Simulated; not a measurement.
SiBr: from a trial structure to a relaxed crystal

Level of theory: DFT PBE, scalar-relativistic, plane waves, PAW. Cutoff 420 eV, Γ-centred k mesh, Gaussian smearing, no spin polarisation in the final step.

SiBr was placed on the nickel arsenide structure type (P6_3/mmc, No. 194), with Si in place of Ni, Br in place of As, at a guessed volume.

```
CELL_PARAMETERS angstrom
4.04917 0.00000 0.00000
-2.02459 3.50669 0.00000
0.00000 0.00000 5.78453
ATOMIC_POSITIONS crystal
Si 0.00000 0.00000 0.00000
Si 0.00000 0.00000 0.50000
Br 0.33333 0.66667 0.25000
Br 0.66667 0.33333 0.75000
```

Cell and atoms relax at zero pressure; the relaxation can't lower the symmetry of the start. After a coarse first stage the cell is made exact in the group found at 0.06 Å.

Formation energies are uncorrected and refer to the elements' standard structures at the same level.

Task: What does it relax into?

Result: It keeps P6_3/mmc (No. 194), but not the shape of the type it started on. Conventional cell: a = 4.813 Å, c = 5.105 Å. Si is coordinated by 2 Si at 2.55 Å and 6 Br at 3.06 Å; around Br lie 6 Si at 3.06 Å and 6 Br at 3.77 Å.

```
Si Br
1.0
     4.81261    0.00000    0.00000
    -2.40630    4.16784    0.00000
     0.00000    0.00000    5.10459
Si Br
2 2
Direct
  0.00000 0.00000 0.00000
  0.00000 0.00000 0.50000
  0.33333 0.66667 0.25000
  0.66667 0.33333 0.75000
```

Task: What are its volume, energy, density and gap?

Result: The volume per atom is 25.60 Å³ and the density is 3.50 g/cm³. The energy over the elements is 0.39 eV/atom and the gap on the 12×12×10 mesh is 0 eV (a metal).

The final run used a 12×12×10 mesh on its 4-atom cell and 0.10 eV smearing. The k mesh leaves about 4 meV/atom of noise in metals. A structure relaxed within its symmetry needn't be a true minimum.

Cost: 3 runs of about 0.71 core-minutes in all, on AMD EPYC 7B13 (Zen 3) (shared hosts).